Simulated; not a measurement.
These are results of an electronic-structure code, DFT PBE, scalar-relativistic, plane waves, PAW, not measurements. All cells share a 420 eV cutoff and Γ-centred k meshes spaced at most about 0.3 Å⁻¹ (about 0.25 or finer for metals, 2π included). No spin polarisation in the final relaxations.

Temperature and zero-point effects are left out.

Two relaxed structures of HfCl5:

A.

```yaml
crystal:
  lattice:
    - [0.00000, 3.94369, 3.94369]
    - [3.94369, 0.00000, 3.94369]
    - [3.94369, 3.94369, 0.00000]
  atoms:
    - { symbol: Hf, position: [0.00000, 0.00000, 0.00000] }
    - { symbol: Cl, position: [0.25000, 0.25000, 0.25000] }
    - { symbol: Cl, position: [0.62545, 0.62545, 0.62545] }
    - { symbol: Cl, position: [0.12365, 0.62545, 0.62545] }
    - { symbol: Cl, position: [0.62545, 0.12365, 0.62545] }
    - { symbol: Cl, position: [0.62545, 0.62545, 0.12365] }
```

B.

```yaml
crystal:
  lattice:
    - [5.05198, 0.00000, 0.00000]
    - [-2.52599, 4.37515, 0.00000]
    - [0.00000, 0.00000, 6.98449]
  atoms:
    - { symbol: Hf, position: [0.00000, 0.00000, 0.00000] }
    - { symbol: Cl, position: [0.33333, 0.66667, 0.00000] }
    - { symbol: Cl, position: [0.66667, 0.33333, 0.00000] }
    - { symbol: Cl, position: [0.50000, 0.00000, 0.50000] }
    - { symbol: Cl, position: [0.50000, 0.50000, 0.50000] }
    - { symbol: Cl, position: [0.00000, 0.50000, 0.50000] }
```

Task: Which form is favoured at zero pressure, and by what margin per atom?

Result: B is lower, by 145 meV/atom. A has space group F-43m (No. 216), 20.4 Å³/atom and no gap on its mesh; B has space group P6/mmm (No. 191), 25.7 Å³/atom and no gap. Counting Cl atoms around Hf (those within 1.25 times the shortest such distance or 1.15 times the sum of covalent radii; the shortest distance is added where it is long for a bond), A has Hf 16 from 3.3 Å and B has Hf 6. Even the lower one lies +0.05 eV/atom against the reference forms of the elements (uncorrected), a margin that errors in the energy of the gaseous reference can exceed. Both come from invented guesses. A third cell relaxed alike, in R-3m, lies 1.14 eV/atom below the lower of the two.

Weakly bound directions are ill-defined at this level, which has no dispersion term (P6/mmm), and this can change margins and order among such cells. Spin–orbit coupling, which can matter for Hf, is left out. In F-43m, P6/mmm an odd number of electrons in the primitive cell allows no gap without spin; a larger cell or a magnetic state could open one. A magnetic state wasn't ruled out in cells without spin, among them F-43m, P6/mmm. Cells relaxed within their symmetry can be saddle points.

Timing: 3 of the runs behind this (PBE cell relaxation; inputs of 6 atoms) needed 2.2 to 6.2 min of wall time each, on one thread of AMD EPYC (Zen 3). Launch command: `dft run input.yaml --threads 1 --pin off --max-ram 2560MiB --backend cpu --events-out ev --progress --plain --runs-dir out`. The hosts were shared with other jobs. The program was a development build.
